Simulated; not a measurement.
The elements of this relaxed trial crystal are hidden behind letters.

```
lattice vectors (Å)
   2.7475   -2.7297    0.0000
   2.7475    2.7297    0.0000
  -0.9276    0.0000    4.8918
fractional positions
X 0.0000 0.0000 0.0000
Z 0.0000 0.5000 0.0000
Z 0.5000 0.0000 0.0000
Z 0.0993 0.0993 0.4401
Z 0.9007 0.9007 0.5599
```

Method: DFT PBE, scalar-relativistic, plane waves, PAW. Settings of the last relaxation (5-atom cell): 420 eV, 8×8×6 k points, Gaussian smearing of 0.10 eV, no spin polarisation.

| Property | Result |
| --- | --- |
| Space group | C2/m (No. 12) |
| Conventional cell | a = 5.495 Å, b = 5.459 Å, c = 4.979 Å, β = 100.7° |
| Volume per atom | 14.68 Å³ |
| Density | 4.20 g/cm³ |
| Formation energy | −0.51 eV/atom |
| Gap on the 8×8×6 mesh of the 5-atom cell | 0 eV (a metal) |

Energies are uncorrected and count from the elements' standard states at the same level.

**Question.** X is a p-block element of period 5 and Z is a p-block element of period 2. Which elements are they?

**Answer.** X = Sb, Z = O, so the formula is SbO4. Density times volume gives a mean mass of 4.20 × 14.68/1.6605 = 37.1 u per atom, and this set has 37.2 u. Among the elements that the hints allow, noble gases aside, only these give it. Sb is surrounded by 4 O at 1.94 Å and 2 O at 2.16 Å; O on a site of symmetry -1 is surrounded by 2 Sb at 1.94 Å; O on a site of symmetry m is surrounded by 1 O at 1.34 Å and 1 Sb at 2.16 Å.

These runs have no spin–orbit coupling, which can matter for Sb. An odd number of electrons in the primitive cell allows no gap without spin; a larger cell or a magnetic state could open one. The cell is a metal run without spin; a magnetic state may lie lower. A later test with randomly moved atoms came back to the same energy, though modes that don't fit the test's cell weren't probed. Another cell of the same search, in Pnnm, lies 50 meV/atom lower, so this cell isn't the stable form at this level.

Timing: 4 of the runs behind this (inputs of 5 to 10 atoms; 1 unconverged or failed) lasted 81 s to 11 min of wall time each, on one thread of Intel Xeon Platinum 8259CL (Skylake/Cascade Lake). Launch command: `dft run input.yaml --threads 1 --pin off --max-ram 2560MiB --backend cpu --events-out ev --progress --plain --runs-dir out`. The hosts were shared with other jobs. The program was a development build.
